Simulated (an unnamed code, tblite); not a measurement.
## A script for Na₂Te (GFN2-xTB)

These are simulated results from tblite 0.8.0, not measurements. The cell was built from a prototype and was relaxed with r2SCAN in plane waves (unnamed code). Not every such cell is a known phase. All runs are without spin polarisation.

The symmetry is Fm-3m (No. 225, cubic); a = 7.278 Å in the conventional setting, 32.13 Å³ an atom. Around Te lie 8 Na at 3.15 Å; around Na lie 4 Te at 3.15 Å.

tblite solves periodic systems at the zone centre alone, so the script builds a cluster of 2×2×2 conventional cells (96 atoms), which folds in a coarse mesh of k points.

run.py reads:

```python
import json
from ase import Atoms
from ase.build import make_supercell
from ase.units import Bohr, GPa, Hartree
from tblite.interface import Calculator

atoms = Atoms(['Te', 'Na', 'Na'],
              cell=[[0.0, 3.639081, 3.639081], [3.639081, -0.0, 3.639081], [3.639081, 3.639081, 0.0]],
              scaled_positions=[[-0.0, 0.0, 0.0], [0.25, 0.25, 0.25], [0.75, 0.75, 0.75]],
              pbc=True)
cluster = make_supercell(atoms, [[-2, 2, 2], [2, -2, 2], [2, 2, -2]])
calc = Calculator('GFN2-xTB', cluster.numbers, cluster.positions / Bohr, lattice=cluster.cell[:] / Bohr, periodic=cluster.pbc)
calc.set('temperature', 0.02 / Hartree)
calc.set('max-iter', 150)
res = calc.singlepoint()
levels = res.get('orbital-energies') * Hartree
nv = round(res.get('orbital-occupations').sum() / 2)
cells = len(cluster) // len(atoms)
out = {'energy_per_cell': res.get('energy') * Hartree / cells, 'homo': levels[nv - 1], 'lumo': levels[nv],
       'stress': (-res.get('virial') * Hartree / cluster.get_volume() / GPa).tolist(), 'charges': res.get('charges')[:len(atoms)].tolist(), 'electrons': 2 * nv / cells}
json.dump(out, open('results.json', 'w'))
for key, value in out.items():
    print(key, value)
```

Command: `python run.py`.

Output:

```
------------------------------------------------------------
  cycle        total energy    energy error   density error
------------------------------------------------------------
      1     -91.86349528514  -9.2096725E+01   3.7891721E-01
      2     -85.09415860696   6.7693367E+00   3.3737156E-01
      3     -112.0664606131  -2.6972302E+01   1.2950695E-01
      4     -111.8003219710   2.6613864E-01   1.1289731E-01
      5     -114.4313613660  -2.6310394E+00   3.0763480E-02
      6     -114.5946071001  -1.6324573E-01   1.0435123E-02
      7     -114.6214025764  -2.6795476E-02   1.6502214E-03
      8     -114.6218887127  -4.8613625E-04   3.3112597E-04
      9     -114.6218932741  -4.5614206E-06   4.2635427E-04
     10     -114.6219052352  -1.1961121E-05   3.9201665E-04
     11     -114.6219252560  -2.0020802E-05   2.0658332E-04
     12     -114.6219298053  -4.5492813E-06   8.8026944E-05
     13     -114.6219303568  -5.5145777E-07   2.0047695E-05
     14     -114.6219303616  -4.8050026E-09   9.0985938E-06
------------------------------------------------------------

energy_per_cell -97.46942481020866
homo -6.913922465235385
lumo -6.913922465232464
stress [[5.00249880831455, -1.0750267261549527e-07, -1.0750204365048352e-07], [-1.0750267264336274e-07, 5.002498808313461, -1.075019635989903e-07], [-1.0750204369105369e-07, -1.0750196355339831e-07, 5.002498808315616]]
charges [-0.30845654079576346, 0.15422148204094316, 0.15421655500113868]
electrons 8.0
```

The cycle table is in hartree for the whole cluster, and the lines after it are in eV (the energy for one cell). The printed stress is in GPa and positive in compression, and the pressure is its mean diagonal.

GFN2-xTB gives no gap at the points read. On the same cell, plane-wave PBE (unnamed code, 6×6×6 k points and the special points) gives a gap of 2.09 eV and r2SCAN a gap of 2.67 eV; on shared hosts these took about 2.1 and 5.5 core-seconds on the 3-atom cell. Spin-orbit coupling, left out in all these runs, can cut or reorder the gap by tenths of an eV, up to about 1 eV with Pb or Bi. This method closes a gap that PBE finds, a failure in kind.

The same script was run on cells scaled at fixed shape and fractional coordinates:

```csv
volume (Å³/atom),energy (meV/atom),"pressure (GPa, positive in compression)",gap (eV)
28.27,170.5,9.65,0.00
30.20,71.3,6.96,0.00
32.13,0.0,5.00,0.00
34.06,-51.0,3.54,0.00
35.98,-86.6,2.42,0.00
```

The minimum lies beyond the largest of these volumes.

xTB was fitted mostly to molecules, and a small cluster samples few k points, so gaps, pressures and kinks along a curve can be far from a solid's.

Spin-orbit coupling is left out, which matters wherever the heavy atoms make up the band edges.
